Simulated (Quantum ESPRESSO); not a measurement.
# silicene, 1 layer: a series in the field along the normal, part 2 of 4

Aim: how the results for silicene, 1 layer change with the field along the normal.

Quantum ESPRESSO 7.5; plane-wave DFT, PBE, GBRV ultrasoft pseudopotentials.

So far. Step 2 (Variable-cell relaxation of the reference):  The last row is no step: it is a fresh SCF in the final cell with a new plane-wave basis, +0 meV from the row before.

## (3) SCF with pw.x, 0 V/Å

The self-consistent run of this member.

Level of this step: plane-wave DFT, PBE, GBRV ultrasoft pseudopotentials (Quantum ESPRESSO 7.5).

m0.scf.in

```
&control
  prefix = 'm0.scf'
  outdir = './out'
  pseudo_dir = './pseudo'
  calculation = 'scf'
  tprnfor = .true.
  tefield = .true.
  dipfield = .true.
/
&system
  ibrav = 0
  nat = 2
  ntyp = 1
  ecutwfc = 40
  ecutrho = 200
  occupations = 'smearing'
  smearing = 'fd'
  degauss = 0.002
  edir = 3
  emaxpos = 0.97
  eopreg = 0.04
  eamp = 0.0
  nbnd = 10
/
&electrons
  conv_thr = 1e-09
  mixing_beta = 0.4
  electron_maxstep = 120
  mixing_mode = 'plain'
/
ATOMIC_SPECIES
  Si  28.0850  si_pbe_v1.uspp.F.UPF
CELL_PARAMETERS angstrom
  3.84576946200000 0.00000000000000 0.00000000000000
  -1.92288473100000 3.33053405100000 0.00000000000000
  0.00000000000000 0.00000000000000 17.45000000000000
ATOMIC_POSITIONS crystal
  Si  0.666666666700 0.333333333300 0.486477457600
  Si  0.333333333300 0.666666666700 0.513522542400
K_POINTS automatic
  6 6 1 0 0 0
```

The run is started by

```bash
> OMP_NUM_THREADS=1 mpirun -n 2 pw.x -nk 2 -in m0.scf.in > m0.scf.out
```

Log:

```text
[banner, memory and clock lines left out]
Program PWSCF v.7.5 starts
[citation notice left out]

[...]
bravais-lattice index     =            0
     lattice parameter (alat)  =       7.2675  a.u.
     unit-cell volume          =    1508.3050 (a.u.)^3
     number of atoms/cell      =            2
     number of atomic types    =            1
     number of electrons       =         8.00
     number of Kohn-Sham states=           10
     kinetic-energy cutoff     =      40.0000  Ry
     charge density cutoff     =     200.0000  Ry
     scf convergence threshold =      1.0E-09
     mixing beta               =       0.4000
     number of iterations used =            8  plain     mixing
     Exchange-correlation= SLA  PW   PBE  PBE
                           (   1   4   3   4   0   0   0)

[...]
PseudoPot. # 1 for Si read from file:
     ./pseudo/si_pbe_v1.uspp.F.UPF
     Pseudo is Ultrasoft + core correction, Zval =  4.0
     Generated by new atomic code, or converted to UPF format
     Using radial grid of  899 points,  6 beta functions with:
                l(1) =   0
                l(2) =   0
                l(3) =   1
                l(4) =   1
                l(5) =   2
                l(6) =   2
     Q(r) pseudized with  8 coefficients,  rinner =    0.900   0.900   0.900
                                                       0.900   0.900

     atomic species   valence    mass     pseudopotential
     Si                4.00    28.08500     Si( 1.00)

     No symmetry found

[...]
number of k points=    20  Fermi-Dirac smearing, width (Ry)=  0.0020
[...]
Dense  grid:    72101 G-vectors     FFT dimensions: (  36,  36, 150)

     Smooth grid:    51607 G-vectors     FFT dimensions: (  30,  30, 135)

     Initial potential from superposition of free atoms

     starting charge       7.9987, renormalised to       8.0000

     negative rho (up, down):  6.163E-04 0.000E+00

     Adding external electric field

     Computed dipole along edir(3) :
        Dipole               -0.0000 Ry au,         -0.0000 Debye
        Dipole field         -0.0000 Ry au,

        Potential amp.        0.0000 Ry
        Total length         31.6567 bohr

     Starting wfcs are    8 randomized atomic wfcs +    2 random wfcs

     per-process dynamical memory:    47.9 Mb

     Self-consistent Calculation

     iteration #  1     ecut=    40.00 Ry     beta= 0.40
     Davidson diagonalization with overlap
     ethr =  1.00E-02,  avg # of iterations =  6.5

     Threshold (ethr) on eigenvalues was too large:
     Diagonalizing with lowered threshold

     Davidson diagonalization with overlap
     ethr =  8.60E-04,  avg # of iterations =  1.1

     negative rho (up, down):  6.940E-04 0.000E+00

     Adding external electric field

     Computed dipole along edir(3) :
        Dipole                0.0000 Ry au,          0.0000 Debye
        Dipole field          0.0000 Ry au,

        Potential amp.       -0.0000 Ry
        Total length         31.6567 bohr

     total energy              =     -19.09803547 Ry
     estimated scf accuracy    <       0.07059339 Ry

     iteration #  2     ecut=    40.00 Ry     beta= 0.40
[...]
negative rho (up, down):  7.662E-04 0.000E+00

[...]
Dipole               -0.0000 Ry au,         -0.0001 Debye
[...]
total energy              =     -19.09542729 Ry
     estimated scf accuracy    <       0.01567432 Ry

     iteration #  3     ecut=    40.00 Ry     beta= 0.40
[...]
negative rho (up, down):  7.862E-04 0.000E+00

[...]
Dipole                0.0003 Ry au,          0.0007 Debye
[...]
total energy              =     -19.09703441 Ry
     estimated scf accuracy    <       0.00064005 Ry

     iteration #  4     ecut=    40.00 Ry     beta= 0.40
[...]
negative rho (up, down):  7.987E-04 0.000E+00

[...]
Dipole               -0.0005 Ry au,         -0.0012 Debye
[...]
total energy              =     -19.09712550 Ry
     estimated scf accuracy    <       0.00006700 Ry

     iteration #  5     ecut=    40.00 Ry     beta= 0.40
[...]
negative rho (up, down):  8.030E-04 0.000E+00

[...]
Dipole                0.0001 Ry au,          0.0004 Debye
[...]
total energy              =     -19.09714550 Ry
     estimated scf accuracy    <       0.00000135 Ry

     iteration #  6     ecut=    40.00 Ry     beta= 0.40
[...]
negative rho (up, down):  8.060E-04 0.000E+00

[...]
Dipole                0.0000 Ry au,          0.0000 Debye
[...]
total energy              =     -19.09714681 Ry
     estimated scf accuracy    <       0.00000104 Ry

     iteration #  7     ecut=    40.00 Ry     beta= 0.40
[...]
negative rho (up, down):  8.078E-04 0.000E+00

[...]
Dipole               -0.0000 Ry au,         -0.0000 Debye
[...]
total energy              =     -19.09714679 Ry
     estimated scf accuracy    <       0.00000017 Ry

     iteration #  8     ecut=    40.00 Ry     beta= 0.40
[...]
negative rho (up, down):  8.103E-04 0.000E+00

[...]
Dipole                0.0000 Ry au,          0.0001 Debye
[...]
End of self-consistent calculation

          k = 0.0000 0.0000 0.0000 (  6493 PWs)   bands (ev):

   -13.7311  -5.8188  -3.8099  -3.8099  -0.5575  -0.0951   0.4275   0.4275
     1.6686   1.6824

          k = 0.0000 0.1925 0.0000 (  6447 PWs)   bands (ev):

   -13.4048  -5.8951  -5.2692  -4.2938  -0.4199   0.0931   1.5341   1.6278
     1.9799   2.0373

[...]
the Fermi energy is    -2.6120 ev

!    total energy              =     -19.09714682 Ry
     estimated scf accuracy    <          7.6E-10 Ry
     smearing contrib. (-TS)   =      -0.00030807 Ry
     internal energy E=F+TS    =     -19.09683875 Ry

     The total energy is F=E-TS. E is the sum of the following terms:
     one-electron contribution =     -67.94842854 Ry
     hartree contribution      =      34.99210248 Ry
     xc contribution           =      -8.47151230 Ry
     ewald contribution        =      22.33099961 Ry
     electric field correction =       0.00000000 Ry

     convergence has been achieved in   8 iterations

     negative rho (up, down):  8.103E-04 0.000E+00

     Forces acting on atoms (cartesian axes, Ry/au):

     atom    1 type  1   force =     0.00000002   -0.00000001   -0.00008170
     atom    2 type  1   force =    -0.00000002    0.00000001    0.00008170

     Total force =     0.000116     Total SCF correction =     0.000013
     SCF correction compared to forces is large: reduce conv_thr to get better values

[...]
```

It took 14 s on 2 MPI ranks of Arm Neoverse V1, shared host; peak memory 0.22 GiB.

Read from the output:

| Item | Value |
| --- | --- |
| free energy | -259.8299 eV |
| energy at zero smearing | -259.8278 eV |
| Fermi energy | -2.612 eV |
| dipole along the normal | 2.08e-5 e·Å |
| valence top, on the run's zero | -2.612 eV |
| conduction bottom, on the run's zero | -2.612 eV |
| gap by band count | 7.91e-6 eV |

By band count these two levels touch or overlap: there is no gap, and they are no band edges.

## (4) Electrostatic potential, 0 V/Å

plot_num = 11 writes the bare and Hartree potential, from which vacuum levels or, in a crystal, the mean potential are read.

m0.pot.in

```
&inputpp
  prefix = 'm0.scf'
  outdir = './out'
  filplot = 'm0.pot.dat'
  plot_num = 11
/
```

The run is started by

```bash
> OMP_NUM_THREADS=1 mpirun -n 2 pp.x -in m0.pot.in > m0.pot.out
```

Log:

```text
[banner, memory and clock lines left out]
Program POST-PROC v.7.5 starts

          URL

     ./out/m0.scf.save/

     IMPORTANT: XC functional enforced from input :
     Exchange-correlation= PBE
                           (   1   4   3   4   0   0   0)
     Any further DFT definition will be discarded
     Please, verify this is what you really want

     negative rho (up, down):  8.103E-04 0.000E+00

     Adding external electric field

     Computed dipole along edir(3) :
        Dipole                0.0000 Ry au,          0.0001 Debye
        Dipole field          0.0000 Ry au,

        Potential amp.       -0.0000 Ry
        Total length         31.6567 bohr

     Calling punch_plot, plot_num =  11

     Adding external electric field

     Computed dipole along edir(3) :
        Dipole                0.0000 Ry au,          0.0001 Debye
        Dipole field          0.0000 Ry au,

        Potential amp.       -0.0000 Ry
        Total length         31.6567 bohr

     Writing data to file  m0.pot.dat
     Message from routine chdens:
     namelist plot not found or invalid, exiting
```

Wall time 0.98 s (2 MPI ranks); peak memory 0.14 GiB; 1.8 s of CPU time.

Numbers from this step:

* work function of the upper face: 4.588 eV
* slope of the potential above: 4.42e-5 eV/Å
* upper vacuum line continued to the top atoms, over the Fermi level: 4.587 eV
* work function of the lower face: 4.588 eV
* slope of the potential below: -3.56e-5 eV/Å
* lower vacuum line continued to the bottom atoms, over the Fermi level: 4.588 eV

Electrostatic potential energy of an electron, with the sawtooth; zero at the Fermi level. Potential energy, planar mean against z:

```tsv
z (Å)	potential energy, planar mean (eV)
0	4.59
1	4.59
2	4.59
3	4.59
4	4.59
5	4.58
6	4.54
7	3.84
8	-4.68
9	-12.5
10	2.13
11	4.42
12	4.58
13	4.59
14	4.59
15	4.59
16	4.59
17	4.59
```

(Continued in part 3 of 4.)

[Logs are printed without paths, hosts, clocks, repeated set-up lines and the standing remarks that a program may print on its own settings, such as how far it seeks lower states.]

[Hosts, paths, dates, database ids (printed as entryN), source tags and the programs' standing remarks are cut or masked in the printed files.]

[Maps of the electrostatic potential energy from the unnamed code leave out the sawtooth potential of an applied field or a dipole correction, so their vacuum need not be flat; planar profiles and work functions include it.]
